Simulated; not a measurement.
Computed with an electronic-structure code, DFT PBE, scalar-relativistic, plane waves, PAW. Settings: cutoff 420 eV, Γ-centred meshes spaced at most about 0.3 Å⁻¹, and about 0.25 Å⁻¹ or finer for metals (2π included), Gaussian smearing. Spin is collinear in cells that carry moments; the others ran without spin or lost their moments.

These are static total energies at zero pressure.

Compare these two cells of VMoSe₄, each relaxed at this level.

A. (parallel moments up to 0.9 μB)

```
CELL_PARAMETERS angstrom
3.32903 0.00000 0.00000
-1.66451 2.88302 0.00000
0.00000 0.00000 15.90772
ATOMIC_POSITIONS crystal
V 0.00000 0.00000 0.50000
Mo 0.00000 0.00000 0.00000
Se 0.33333 0.66667 0.10472
Se 0.33333 0.66667 0.60069
Se 0.33333 0.66667 0.39931
Se 0.33333 0.66667 0.89528
```

B. (no moments)

```
CELL_PARAMETERS angstrom
3.31394 0.00000 0.00000
-1.65697 2.86996 0.00000
0.00000 0.00000 14.22297
ATOMIC_POSITIONS crystal
V 0.00000 0.00000 0.00000
Mo 0.00000 0.00000 0.50000
Se 0.33333 0.66667 0.11139
Se 0.33333 0.66667 0.61985
Se 0.66667 0.33333 0.38015
Se 0.66667 0.33333 0.88861
```

Question: Which would you expect to be lower, and how large is the difference?

Answer: A is lower, by 127 meV/atom. A has space group P-6m2 (No. 187), 25.4 Å³/atom and a gap of 0.15 eV on its mesh; B has space group P-3m1 (No. 164), 22.5 Å³/atom and no gap. Their magnetic states differ too, which can make part of the margin. In A, around V lie 6 Se at 2.50 Å; around Mo lie 6 Se at 2.54 Å; around Se on its first site lie 3 Mo at 2.54 Å; 1 more site not described. In B, V is surrounded by 6 Se at 2.48 Å; Mo has 6 Se at 2.56 Å; Se on its first site is surrounded by 3 V at 2.48 Å; 1 more site not described. Both come from invented guesses.

Weakly bound directions are ill-defined at this level, which has no dispersion term (P-6m2, P-3m1), and this can change margins and order among such cells. Kohn–Sham gaps at this level usually fall short of measured ones. In P-3m1 an odd number of electrons in the primitive cell allows no gap without spin; a larger cell or a magnetic state could open one. No Hubbard U is applied to the 3d shell of V. The magnetic state reached may not be the lowest. Cells relaxed within their symmetry can be saddle points. Some structure types and database cells were kept out of the candidates from the start, so a known form may be missing.
